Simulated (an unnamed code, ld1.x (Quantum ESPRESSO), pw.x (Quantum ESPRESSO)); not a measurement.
# Al: does the PAW potential hold in the solid?

* Element: Al
* Generator: ld1.x (Quantum ESPRESSO) 7.5
* Type: PAW
* Functional: PBE
* Relativity: scalar-relativistic
* Frozen core: [Ne]
* Valence charge: 3
* Reference configuration: 3s2 3p0.5 (charge +0.5)
* Partial waves: 3s (bound): rcut 1.25, rcutus 1.65 bohr; 3s channel at 1.35 Ry: rcut 1.25, rcutus 1.65 bohr; 3p (bound): rcut 2.20, rcutus 2.90 bohr; 3p channel at -0.1 Ry: rcut 2.20, rcutus 2.90 bohr; 3d channel at 0.05 Ry: rcut 2.10, rcutus 2.70 bohr
* Local potential: all-electron potential smoothed inside 2.50 bohr (lloc = -2)
* Core correction: Bessel-smoothed model core inside 0.90 bohr
* Augmentation charge: PSQ, inside the norm-conserving radii

Crystal test: fcc Al in pw.x 7.5, no spin, 14³ k-points, Fermi–Dirac smearing 0.01 Ry, cutoffs 40/320 Ry. The reference is all-electron LAPW (unnamed code) with the same functional, mesh and smearing; V0 and B0 come from Birch–Murnaghan fits to the pressures at five volumes. Errors are pseudo minus all-electron; Δ is the rms difference of the E(V) curves that follow from these fits, minima aligned, over ±6 % about the mean V0. Mesh and smearing are coarse, so the numbers serve the comparison and aren't converged zero-temperature values; the lattice is a test structure that the element need not adopt.

| V (Å³/atom) | P all-electron (GPa) | P pseudo (GPa) |
| --- | --- | --- |
| 15.701 | 4.22 | 4.90 |
| 16.114 | 1.87 | 2.47 |
| 16.527 | -0.17 | 0.37 |
| 16.940 | -1.94 | -1.46 |
| 17.353 | -3.46 | -3.03 |

All-electron: a0 = 4.040 Å (V0 = 16.49 Å³/atom), B0 = 76.6 GPa.

Pseudopotential: mean pressure error (GPa): +0.55; a0 (Å): 4.050; a0 error (%): +0.23; B0 error (%): -0.2; Δ (meV/atom): 1.9. The largest radius (2.90 bohr) exceeds half the bond length (2.70 bohr), so the spheres overlap, which is one possible source of error among others. Atomic configuration tests: test run stopped at test 1 of 7 (negative rho).

At the middle volume, how do free energy and pressure move when the wave cutoff is lowered (ecutrho held at 320 Ry)?

| cutoff (Ry) | shift of F (meV/atom) | shift of P (GPa) |
| --- | --- | --- |
| 18 | +2.4 | -0.01 |
| 24 | +1.4 | -0.04 |
| 32 | +0.1 | +0.00 |

The run at the middle volume (104 k-points, 6 iterations) took about 7 s on one core of a shared host (Neoverse-V1, 32 threads, 247 GiB, load 23).
